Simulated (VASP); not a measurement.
# MgSe in VASP: work function with r2SCAN

Aim: the work function of MgSe with r2SCAN.

Program: VASP 6.6.1. These are calculated values, not measurements. Logs are shortened: lines on timing, memory, paths and dates and some standing lists are left out, and cuts for length are marked.

## Step 1: The structure

The cell holds a slab with vacuum, 8 atoms: a = 3.863 Å, b = 3.863 Å, c = 22.195 Å, α = 90.00°, β = 90.00°, γ = 90.00°.

The cell was built by a generator and needn't be a form met in nature.

## Step 2: Work function, r2SCAN

The input, INCAR:

```
PREC     = Accurate       # precision mode
ENCUT    = 520            # plane-wave cutoff, eV
EDIFF    = 1E-6           # SCF threshold, eV
ISMEAR   = 0              # smearing method
SIGMA    = 0.03           # smearing width, eV
LREAL    = False          # projectors in reciprocal space
LASPH    = True           # aspherical terms in the spheres
NELM     = 100            # most SCF steps
ALGO     = Normal         # electronic algorithm
ISIF     = 2              # what is computed and relaxed
LWAVE    = False          # write WAVECAR
LCHARG   = True           # write CHGCAR
LDIPOL   = True         
IDIPOL   = 3            
DIPOL    = 0.5 0.5 0.500
METAGGA  = R2SCAN         # meta-GGA
LMIXTAU  = True         
LVHAR    = True         
LVACPOTAV= True         
KPAR     = 2
```

The input, KPOINTS:

```
regular mesh
0
Gamma
  7 7 1
```

The input, POSCAR:

```
MgSe                                    
1.0
    3.8633769400      0.0000000000      0.0000000000
    0.0000000000      3.8633769400      0.0000000000
    0.0000000000      0.0000000000     22.1954600000
  Mg              Se            
     4     4
Direct
     1.0000000000000000    0.0000000000000000    0.3226545325837700
     0.5000000000000000    0.5000000000000000    0.4334218048890612
     0.0000000000000000    0.0000000000000000    0.5665781951109388
     0.5000000000000000    0.5000000000000000    0.6773454674162300
     0.5000000000000000    0.5000000000000000    0.3105824006769377
     1.0000000000000000    1.0000000000000000    0.4405845648573472
     0.5000000000000000    0.5000000000000000    0.5594154351426528
     1.0000000000000000    1.0000000000000000    0.6894175993230625
```

Potentials or basis: VASP PAW PBE potentials, release 64 (Mg, Se).

Run with:

```bash
> cat potpaw_PBE.64/Mg/POTCAR potpaw_PBE.64/Se/POTCAR > POTCAR
> mpirun -np 2 vasp_std > vasp.out
```

OUTCAR:

```text
PREC = Accurate
   ENCUT = 520
   EDIFF = 1E-6
   ISMEAR = 0
   LREAL = False
   LASPH = True
   NELM = 100
   ISIF = 2
   METAGGA = R2SCAN

 ion  position               nearest neighbor table
   1  0.000  0.000  0.323-   6 2.62   5 2.74   5 2.74   5 2.74   5 2.74
   2  0.500  0.500  0.433-   5 2.73   6 2.74   6 2.74   6 2.74   6 2.74   7 2.80
   3  0.000  0.000  0.567-   8 2.73   7 2.74   7 2.74   7 2.74   7 2.74   6 2.80
   4  0.500  0.500  0.677-   7 2.62   8 2.74   8 2.74   8 2.74   8 2.74
   5  0.500  0.500  0.311-   2 2.73   1 2.74   1 2.74   1 2.74   1 2.74
   6  0.000  0.000  0.441-   1 2.62   2 2.74   2 2.74   2 2.74   2 2.74   3 2.80
   7  0.500  0.500  0.559-   4 2.62   3 2.74   3 2.74   3 2.74   3 2.74   2 2.80
   8  0.000  0.000  0.689-   3 2.73   4 2.74   4 2.74   4 2.74   4 2.74

  LATTYP: Found a simple tetragonal cell.
 ALAT       =     3.8633769400
 C/A-ratio  =     5.7450930481

  Lattice vectors:

 A1 = (   3.8633769400,   0.0000000000,   0.0000000000)
 A2 = (   0.0000000000,   3.8633769400,   0.0000000000)
 A3 = (   0.0000000000,   0.0000000000,  22.1954600000)

Analysis of symmetry for initial positions (statically):
=====================================================================
 Subroutine PRICEL returns:
 Original cell was already a primitive cell.

 Routine SETGRP: Setting up the symmetry group for a
 simple tetragonal supercell.

 Subroutine GETGRP returns: Found 16 space group operations
 (whereof  8 operations were pure point group operations)
 out of a pool of 16 trial point group operations.

The static configuration has the point symmetry C_4v.
 The point group associated with its full space group is D_4h.

Analysis of symmetry for dynamics (positions and initial velocities):
=====================================================================
 Subroutine PRICEL returns:
 Original cell was already a primitive cell.

 Routine SETGRP: Setting up the symmetry group for a
 simple tetragonal supercell.

 Subroutine GETGRP returns: Found 16 space group operations
 (whereof  8 operations were pure point group operations)
 out of a pool of 16 trial point group operations.

The dynamic configuration has the point symmetry C_4v.
 The point group associated with its full space group is D_4h.

 Subroutine INISYM returns: Found 16 space group operations
 (whereof  8 operations are pure point group operations),
 and found     1 'primitive' translations

----------------------------------------------------------------------------------------

                                     Primitive cell

  volume of cell :     331.2824

[... 99 lines left out ...]
   EFERMI =   0.00;   METHOD = LEGACY
   ISMEAR =     0;   SIGMA  =   0.03  broadening in eV -4-tet -1-fermi 0-gaus
   EFERMI_NEDOS =   21; number of points for ismear=-14 and -15
   IALGO  =     38    algorithm
   IMIX   =      4    mixing-type and parameters
     AMIX     =   0.40;   BMIX     =  1.00
     AMIX_MAG =   1.60;   BMIX_MAG =  1.00
  volume/ion in A,a.u.               =      41.41       279.45
  Fermi-wavevector in a.u.,A,eV,Ry     =   0.751148  1.419463  7.676720  0.564223
  Thomas-Fermi vector in A             =   1.848062
   LORBIT       =      0    0 simple, 1 ext, 2 COOP (PROOUT), +10 PAW based schemes
   METAGGA = R2SCAN    functional components
   LHFCALC =     F    Hartree Fock is set to
   AEXX    =    0.0000 exact exchange contribution
   IVDW    =     0    specifies the selected vdW correction
   LEPSILON=     F    determine dielectric tensor
   LRPA    =     F    only Hartree local field effects (RPA)
 non-spin polarized calculation
 Gauss-broadening in eV      SIGMA  =   0.03
  energy-cutoff  :      520.00
  volume of cell :      331.28
 maximum number of plane-waves:      8952
 NGX is ok and might be reduce to    30
   NGX = 15   NGY = 15   NGZ = 83

 dipolmoment           0.000000      0.000000     -0.000000 electrons x Angstroem

 number of electron      32.0000006 magnetization

 dipolmoment           0.000000      0.000000      0.000000 electrons x Angstroem

 Free energy of the ion-electron system (eV)
  ---------------------------------------------------
  ext. energy  EPLUGINS =         0.00000000
  ---------------------------------------------------
  free energy    TOTEN  =       -84.79475124 eV

  energy without entropy =      -84.79475124  energy(sigma->0) =      -84.79475124

 E-fermi :  -1.3055     XC(G=0):  -5.3401

 val. band max:       -1.4868166356   @ k =   0.1429   0.0000   0.0000
 cond. band min:       1.3630260191   @ k =   0.4286   0.4286   0.0000
 fundamental gap:      2.8498426547
 Fermi energy:        -1.3055124181

 k-point     1 :       0.0000    0.0000    0.0000
  band No.  band energies     occupation
      1     -14.5169      2.00000
      2     -14.0080      2.00000
      3     -13.5387      2.00000
      4     -13.2820      2.00000
      5      -5.2630      2.00000
      6      -4.2255      2.00000
[... 229 lines left out ...]
     20       2.6717      0.00000
     21       3.7598      0.00000

------------------------ aborting loop because EDIFF is reached ----------------------------------------

  FORCE on cell =-STRESS in cart. coord.  units (eV):
  Direction    XX          YY          ZZ          XY          YZ          ZX
  --------------------------------------------------------------------------------------
  -------------------------------------------------------------------------------------
  Total       -2.7882102     -2.7882102     -0.0857798      0.0000000     -0.0000000      0.0000000
  in kB      -13.4845908    -13.4845908     -0.4148561      0.0000000     -0.0000000      0.0000000
  external PRESSURE =      -9.1280126 kB  Pullay stress =       0.0000000 kB

 VOLUME and BASIS-vectors are now :
 -----------------------------------------------------------------------------
  energy-cutoff  :      520.00
  volume of cell :      331.28
      direct lattice vectors                 reciprocal lattice vectors
     3.863376940  0.000000000  0.000000000     0.258840909  0.000000000  0.000000000
     0.000000000  3.863376940  0.000000000     0.000000000  0.258840909  0.000000000
     0.000000000  0.000000000 22.195460000     0.000000000  0.000000000  0.045054259

 POSITION                                       TOTAL-FORCE (eV/Angst)
 -----------------------------------------------------------------------------------
      0.00000      0.00000      7.16147         0.000000     -0.000000      0.008077
      1.93169      1.93169      9.62000         0.000000      0.000000      0.009888
      0.00000      0.00000     12.57546         0.000000     -0.000000     -0.009888
      1.93169      1.93169     15.03399         0.000000     -0.000000     -0.008077
      1.93169      1.93169      6.89352         0.000000     -0.000000      0.001718
      0.00000      0.00000      9.77898         0.000000      0.000000     -0.009069
      1.93169      1.93169     12.41648         0.000000     -0.000000      0.009069
      0.00000      0.00000     15.30194         0.000000      0.000000     -0.001718
 -----------------------------------------------------------------------------------
    total drift:                               -0.000000     -0.000000      0.000000

  FREE ENERGIE OF THE ION-ELECTRON SYSTEM (eV)
  ---------------------------------------------------
  free  energy   TOTEN  =       -84.7947512354 eV

  energy  without entropy=      -84.7947512354  energy(sigma->0) =      -84.79475124

 vacuum level on the upper side and lower side of the slab         4.144         4.144
```

OSZICAR:

```text
N       E                     dE             d eps       ncg     rms          rms(c)
DAV:   1     0.149164859742E+03    0.14916E+03   -0.10866E+04   420   0.116E+03
DAV:   2    -0.622060890227E+02   -0.21137E+03   -0.20314E+03   663   0.189E+02
DAV:   3    -0.897602823508E+02   -0.27554E+02   -0.27401E+02   515   0.767E+01
[... 13 lines left out ...]
DAV:  81    -0.847947041648E+02   -0.12084E-03   -0.46605E-05   420   0.640E-02    0.262E-03
DAV:  82    -0.847947226196E+02   -0.18455E-04   -0.55000E-06   411   0.271E-02    0.168E-03
DAV:  83    -0.847947494918E+02   -0.26872E-04   -0.81411E-06   450   0.260E-02    0.397E-04
DAV:  84    -0.847947506866E+02   -0.11947E-05   -0.12617E-06   352   0.118E-02    0.800E-04
DAV:  85    -0.847947512354E+02   -0.54884E-06   -0.24240E-07   275   0.399E-03
   1 F= -.84794751E+02 E0= -.84794751E+02  d E =-.193159E-18
```

It took 13 min on 2 MPI ranks of Intel Xeon Platinum 8488C (Sapphire Rapids), shared host; peak memory 0.44 GiB.

Results:

- Free energy: -84.7948 eV
- Largest force: 0.010 eV/Å
- Band gap on the k mesh: 2.85 eV, indirect (least direct gap 3.02 eV)
- Ionisation potential of the upper face: 5.63 eV

Forces in eV/Å, atoms in the order of the input:
```
Mg   0.000  0.000  0.008
Mg   0.000  0.000  0.010
Mg   0.000  0.000 -0.010
Mg   0.000  0.000 -0.008
Se   0.000  0.000  0.002
Se   0.000  0.000 -0.009
Se   0.000  0.000  0.009
Se   0.000  0.000 -0.002
```

Levels at points of the mesh, in eV from the valence-band top:
| k point | band 14 | band 15 | band 16 | band 17 | band 18 | band 19 |
| --- | --- | --- | --- | --- | --- | --- |
| (0.00, 0.00, 0.00) | -0.41 | -0.01 | -0.01 | 3.01 | 3.13 | 3.94 |

Caveat: the PAW data sets were made with another functional, which shifts forces and pressure a little.
